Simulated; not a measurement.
**Is this Ta2H3 structure stable?**

It was reached by relaxing an invented guess, and it needn't be the stable form of this composition.

These are results of DFT PBE, scalar-relativistic, plane waves, PAW, not measurements. The final run on the 5-atom cell used 420 eV, a Γ-centred 12×12×8 mesh, 0.10 eV smearing and no spin polarisation.

Space group P-3m1 (No. 164). a = 3.063 Å, b = 3.063 Å, c = 5.367 Å, α = 90.00°, β = 90.00°, γ = 120.00°
| atom | site | symmetry | x | y | z |
| --- | --- | --- | --- | --- | --- |
| Ta | 2d | 3m. | 0.6667 | 0.3333 | 0.7664 |
| H | 2d | 3m. | 0.6667 | 0.3333 | 0.3927 |
| H | 1a | -3m. | 0.0000 | 0.0000 | 0.0000 |

The zero of energy is the elements' standard structures at the same level (H₂ as a molecule); no fitted shifts are applied.

Task: These tests were run: energy against the elements; phonons at Γ. What do they show?

Result:

```json
{"test": "energy against the elements", "result": "−0.09 eV/atom"}
{"test": "phonons at Γ", "result": "lowest optical mode 90 cm⁻¹"}
```

It fails none of these tests. Whether a mixture of other phases lies lower isn't tested here. Phonons away from Γ weren't computed.

Spin–orbit coupling, which can matter for Ta, is left out. The cell is a metal run without spin; a magnetic state may lie lower. With hydrogen, zero-point motion can shift formation energies by some tens of meV/atom. The run for the phonons used a 12×12×8 k mesh and Fermi–Dirac smearing of 0.15 eV.

Wall-clock times, where recorded: PBE single point (5 atoms), 1.3 s; PBE cell relaxation (2 runs, 5 atoms), 10 to 29 s each; PBE phonon run, 2.6 min. They ran on one thread of Arm Neoverse V1. Launch command: `dft run input.yaml --threads 1 --pin off --max-ram 2560MiB --backend cpu --events-out ev --progress --plain --runs-dir out`. The times give a sense of scale, and aren't a controlled comparison. The hosts were shared, so the times are rough. The program was a development build.
